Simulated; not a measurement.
Level of theory: DFT PBE, scalar-relativistic, plane waves, PAW. All cells share a 420 eV cutoff and Γ-centred k meshes spaced at most about 0.3 Å⁻¹ (about 0.25 or finer for metals, 2π included). No spin polarisation.

These are static total energies at zero pressure.

Two relaxed structures of NaP₃:

A.

```
CELL_PARAMETERS angstrom
4.67366 0.00000 0.00000
-2.33683 4.04750 0.00000
0.00000 0.00000 7.99570
ATOMIC_POSITIONS crystal
Na 0.33333 0.66667 0.25000
Na 0.66667 0.33333 0.75000
P 0.00000 0.00000 0.25000
P 0.00000 0.00000 0.75000
P 0.33333 0.66667 0.61293
P 0.66667 0.33333 0.11292
P 0.33333 0.66667 0.88707
P 0.66667 0.33333 0.38708
```

B.

```
CELL_PARAMETERS angstrom
0.00000 3.22744 3.22744
3.22744 0.00000 3.22744
3.22744 3.22744 0.00000
ATOMIC_POSITIONS crystal
Na 0.00000 0.00000 0.00000
P 0.50000 0.50000 0.50000
P 0.25000 0.25000 0.25000
P 0.75000 0.75000 0.75000
```

**Question.** Which form is favoured at zero pressure, and by what margin per atom?

**Answer.** B is lower, by 36 meV/atom. A has the anti-Na3As type, space group P6_3/mmc (No. 194), 18.9 Å³/atom and no gap on its mesh; B has the BiF3 (D0_3) type, space group Fm-3m (No. 225), 16.8 Å³/atom and no gap. Counting P atoms around Na (those within 1.25 times the shortest such distance or 1.15 times the sum of covalent radii; a plus sign parts nearer from farther groups), A has Na 11 and B has Na 8+6. A holds P–P pairs (shortest 2.19 Å); in B the shortest P–P distance is 2.80 Å. The denser one is the lower, and pressure would at first widen the difference. Even the lower one lies +0.54 eV/atom against the reference forms of the elements (uncorrected), so neither is stable at this level. In A, Na is surrounded by 3 P at 2.70 Å and 8 P at 2.90–2.91 Å; around P on a site of symmetry -6m2 lie 3 Na at 2.70 Å and 6 P at 2.91 Å; around P on a site of symmetry 3m lie 1 P at 2.19 Å, 4 Na at 2.90–2.91 Å and 3 P at 2.91 Å. In B, Na is surrounded by 8 P at 2.80 Å and 6 P at 3.23 Å; around P on a site of symmetry m-3m lie 8 P at 2.80 Å and 6 Na at 3.23 Å; P on a site of symmetry -43m is surrounded by 4 Na at 2.80 Å, 4 P at 2.80 Å and 6 P at 3.23 Å. Both come from invented guesses. The lowest form computed isn't among them: it has space group P-31m (No. 162), 22.5 Å³/atom and lies 0.66 eV/atom below the best shown.

Cells relaxed within their symmetry can be saddle points. Some types were kept out of the candidates beforehand, so the set may lack a known form.
